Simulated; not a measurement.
Below is a relaxed structure of TiSi. The cell was found from a structure generator's guess, not taken from experiment.

Computed with DFT PBE, scalar-relativistic, plane waves, PAW. Cutoff 420 eV, Γ-centred mesh, Gaussian smearing, no spin polarisation.

```cif
data_structure
_symmetry_space_group_name_H-M 'P 1'
_symmetry_Int_Tables_number 1
_cell_length_a 7.5620
_cell_length_b 7.5620
_cell_length_c 4.9681
_cell_angle_alpha 99.967
_cell_angle_beta 99.967
_cell_angle_gamma 26.908
_cell_volume 126.52
loop_
_atom_site_label
_atom_site_type_symbol
_atom_site_fract_x
_atom_site_fract_y
_atom_site_fract_z
_atom_site_occupancy
Ti1 Ti 0.16267 0.16267 0.08005 1
Ti2 Ti 0.39497 0.39497 0.44374 1
Ti3 Ti 0.60503 0.60503 0.55626 1
Ti4 Ti 0.83733 0.83733 0.91995 1
Si1 Si 0.00000 0.00000 0.24374 1
Si2 Si 0.23600 0.23600 0.64715 1
Si3 Si 0.00000 0.00000 0.75626 1
Si4 Si 0.76400 0.76400 0.35285 1
```

The zero of energy is the elements' standard structures at the same level; no fitted shifts are applied.

**Question.** What space group does it have?

**Answer.** C2/m (No. 12). Conventional cell: a = 14.709 Å, b = 3.519 Å, c = 4.968 Å, β = 100.3°. Around Ti on its first site lie 5 Si at 2.54–2.66 Å and 1 Si at 2.83 Å; around Ti on its second site lie 7 Si at 2.59–2.71 Å; around Si on its first site lie 2 Si at 2.42–2.55 Å and 6 Ti at 2.63–2.66 Å; Si on its second site is surrounded by 2 Si at 2.37 Å and 7 Ti at 2.54–2.83 Å.

**Question.** What is its formation energy per atom?

**Answer.** −0.59 eV/atom. Whether it is stable depends on the other phases of the system, which aren't compared here.

**Question.** Is it a metal?

**Answer.** Yes, bands cross the Fermi level on the 12×12×8 mesh.

The last run used a 12×12×8 mesh (in the run's order of axes) for its 8-atom cell and Gaussian smearing of 0.10 eV. This cell was reached by moving the atoms of another relaxed cell at random and relaxing again, last within the group found; it had no such test of its own.

Wall times with 8 atoms in the input, where recorded: PBE single point (2 runs), 22 to 92 s each; PBE cell relaxation (2 runs), 76 s to 9.4 min each. They ran on one thread of AMD EPYC (Zen 3). Launch command: `dft run input.yaml --threads 1 --pin off --max-ram 2560MiB --backend cpu --events-out ev --progress --plain --runs-dir out`. Each time covers all that its run computed. The hosts were shared, so the times are rough. The program was a development build.
